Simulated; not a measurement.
S started in the widest void in rocksalt MgS, 65 atoms, charge 0

All numbers come from an electronic-structure code (PAW, plane waves, no spin–orbit coupling) at the single k point (¼, ¼, ¼) without its symmetry partners. The atoms were relaxed with PBEsol in a fixed cell; other functionals are single points on those atoms unless said otherwise. The valence top and gap of the host come from its small cell on a dense mesh, with the band extrema sought between the mesh points, lined up by the mean potential, PBEsol gap 2.73 eV, HSE06 gap 3.83 eV.

Cell: a = 10.364 Å, b = 10.364 Å, c = 10.364 Å, α = 90.00°, β = 90.00°, γ = 90.00°.

Nearest atoms after relaxation, from the placed atom (for vacancies from the middle of the vacant sites): S at 2.00 Å, Mg at 2.36 Å, Mg at 2.37 Å, Mg at 2.38 Å, S at 3.03 Å, S at 3.04 Å, S at 3.07 Å, Mg at 3.46 Å.

Chemical potentials μ are those of reference phases of the elements at zero temperature by the same functional (the usual solids, diamond for C, grey Sn, and the molecules H2, N2, O2, F2, Cl2, Br2 and S8).

| functional | E(defect) − E(host) − Σ nμ + q·E_VBM (eV) | monopole (eV) | alignment (eV) | formation energy at E_F = VBM (eV) | moment (μB) | wall time, shared host |
| --- | --- | --- | --- | --- | --- | --- |
| PBEsol | 2.37 | 0.00 | 0.00 | 2.37 | 0 (no spin) | 12 min (relaxation) |
| HSE06 | 2.69 | 0.00 | 0.00 | 2.69 | 0 (no spin) | 10 min |

HSE06 one-electron levels near the gap (the ten most localised at most), from the host's valence top:

```csv
level (eV),spin,filling,atoms sharing it,element of the atom with most weight
-0.13,both,2.00,34.3,spread
-0.12,both,2.00,37.6,spread
0.04,both,2.00,11.5,S
0.21,both,2.00,8.2,S
```

All elements are taken at their own reference at once; growth conditions shift these energies, within the limits that competing phases set.

One k point and a cell of this size can leave errors of several tenths of an eV in such numbers.

Hardware used for the timed runs behind this: 7 threads of Arm Neoverse V2 (where recorded). Some machines were shared with other jobs. The program was a development build.
